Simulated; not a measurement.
# Be started in the widest void in rocksalt SrO, 65 atoms, charge 0

All numbers come from an electronic-structure code (PAW, plane waves, no spin–orbit coupling) at the single k point (¼, ¼, ¼) without its symmetry partners. The atoms were relaxed with PBEsol in a fixed cell; other functionals are single points on those atoms unless said otherwise. The valence top and gap of the host come from its small cell on a dense mesh, with the band extrema sought between the mesh points, lined up by the mean potential, PBEsol gap 3.20 eV, r²SCAN gap 3.79 eV.

Relaxed structure:

```
CELL_PARAMETERS angstrom
10.24549 0.00000 0.00000
0.00000 10.24549 0.00000
0.00000 0.00000 10.24549
ATOMIC_POSITIONS crystal
O 0.25200 0.00259 0.00233
O 0.24871 0.99301 0.50085
O 0.24833 0.50120 0.99347
O 0.27844 0.47229 0.47228
O 0.75065 0.99949 0.99948
O 0.74705 0.00273 0.49866
O 0.74715 0.49891 0.00266
O 0.75764 0.50065 0.50096
O 0.00276 0.25151 0.00214
O 0.99398 0.24807 0.50106
O 0.00019 0.75020 0.99955
O 0.00339 0.74648 0.49882
O 0.50182 0.24796 0.99356
O 0.47276 0.27805 0.47217
O 0.49959 0.74648 0.00262
O 0.50154 0.75692 0.50102
O 0.00285 0.00245 0.25142
O 0.00002 0.99946 0.75021
O 0.99374 0.50120 0.24802
O 0.00355 0.49867 0.74636
O 0.50150 0.99304 0.24813
O 0.49926 0.00278 0.74641
O 0.47278 0.47240 0.27796
O 0.50138 0.50080 0.75738
O 0.27801 0.27750 0.27748
O 0.24917 0.24817 0.75631
O 0.24855 0.75587 0.24788
O 0.25151 0.74677 0.74655
O 0.75675 0.24790 0.24819
O 0.74708 0.25093 0.74640
O 0.74710 0.74653 0.25078
O 0.75140 0.75065 0.75055
Sr 0.00093 0.00022 0.00029
Sr 0.99653 0.99578 0.50081
Sr 0.99616 0.50082 0.99562
Sr 0.99926 0.49862 0.49871
Sr 0.50146 0.99570 0.99596
Sr 0.49929 0.99825 0.49875
Sr 0.49911 0.49851 0.99879
Sr 0.51870 0.51792 0.51836
Sr 0.25183 0.25110 0.99911
Sr 0.23235 0.23155 0.51783
Sr 0.24951 0.75343 0.99575
Sr 0.25185 0.75002 0.49820
Sr 0.75415 0.24881 0.99583
Sr 0.75086 0.25106 0.49831
Sr 0.75001 0.74934 0.00022
Sr 0.75392 0.75311 0.50109
Sr 0.25188 0.99899 0.25128
Sr 0.24953 0.99563 0.75355
Sr 0.23197 0.51770 0.23159
Sr 0.25176 0.49811 0.75016
Sr 0.75426 0.99556 0.24888
Sr 0.75019 0.00003 0.74955
Sr 0.75068 0.49811 0.25127
Sr 0.75385 0.50111 0.75333
Sr 0.99969 0.25127 0.25136
Sr 0.99651 0.24887 0.75343
Sr 0.99629 0.75355 0.24887
Sr 0.00077 0.74945 0.74946
Sr 0.51835 0.23142 0.23180
Sr 0.49893 0.25108 0.75034
Sr 0.49889 0.74988 0.25125
Sr 0.50175 0.75319 0.75347
Be 0.37581 0.37538 0.37522
```

Chemical potentials μ are those of reference phases of the elements at zero temperature by the same functional (the usual solids, diamond for C, grey Sn, and the molecules H2, N2, O2, F2, Cl2, Br2 and S8).

```
functional  E(defect) − E(host) − Σ nμ + q·E_VBM (eV)  monopole (eV)  alignment (eV)  formation energy at E_F = VBM (eV)  moment (μB)            wall time, shared host
    PBEsol                                       3.78           0.00            0.00                                3.78  0 (no spin)  6 s on NVIDIA GB200 (relaxation)
```

Problem. Estimate the formation energy and moment that r²SCAN gives on these atoms.

Solution. 4.67 eV at E_F = VBM, moment 0 (no spin).

r²SCAN one-electron levels near the gap (the ten most localised at most), from the host's valence top:

```csv
level (eV),spin,filling,atoms sharing it,element of the atom with most weight
-0.23,both,2.00,12.6,O
-0.23,both,2.00,13.0,O
-0.23,both,2.00,17.0,O
-0.20,both,2.00,13.1,O
-0.20,both,2.00,13.6,O
```

The charge may sit partly in a band of the host, at the cell's one k point and not at the band edge; then the formation energy is too high and the charge correction doesn't apply as it stands.

The runs had no spin polarisation though PBEsol leaves holes or close levels at the Fermi level; a state of higher spin may be lower.

All elements are taken at their own reference at once; growth conditions shift these energies, within the limits that competing phases set.

One k point and a cell of this size can leave errors of several tenths of an eV in such numbers.
